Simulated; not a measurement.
All numbers below come from DFT PBE, scalar-relativistic, plane waves, PAW. Settings: cutoff 420 eV, Γ-centred meshes spaced at most about 0.3 Å⁻¹, and about 0.25 Å⁻¹ or finer for metals (2π included), Gaussian smearing. No spin polarisation.

All energies are static (0 K, no zero-point motion).

Problem. Order these relaxed structures of Sn3Te2O by energy, lowest first, with the energy over the lowest of them.
A.

```
Sn Te O
1.0
     5.91316    0.00000    0.00000
    -2.95658    5.12095    0.00000
     0.00000    0.00000    5.92770
Sn Te O
3 2 1
Direct
  0.50000 0.00000 0.50000
  0.00000 0.50000 0.50000
  0.50000 0.50000 0.50000
  0.33333 0.66667 0.00000
  0.66667 0.33333 0.00000
  0.00000 0.00000 0.50000
```

B.

```
Sn Te O
1.0
     3.59313    0.00000    0.00000
     0.00000    5.68699    4.61248
     0.00000   -5.68699    4.61248
Sn Te O
3 2 1
Direct
  0.00000 0.96161 0.66798
  0.00000 0.66798 0.96161
  0.50000 0.10752 0.10752
  0.50000 0.74922 0.32236
  0.50000 0.32236 0.74922
  0.50000 0.86830 0.86830
```

C.

```
Sn Te O
1.0
     4.21806    0.00000    0.00000
    -2.10903    3.65295    0.00000
     0.00000    0.00000   10.29322
Sn Te O
3 2 1
Direct
  0.33333 0.66667 0.88811
  0.66667 0.33333 0.11189
  0.00000 0.00000 0.50000
  0.66667 0.33333 0.69344
  0.33333 0.66667 0.30656
  0.00000 0.00000 0.00000
```

Solution. C (0 meV/atom), B (58 meV/atom), A (607 meV/atom). Forms: C P-3m1; B Amm2; A P6/mmm. All come from invented guesses. The lowest form computed isn't among them: it has space group P4/nmm (No. 129), 32.3 Å³/atom and lies 137 meV/atom below the best shown.

These runs have no spin–orbit coupling, which can matter for Te. Cells relaxed within their symmetry can be saddle points. Some types were kept out of the candidates beforehand, so the set may lack a known form.
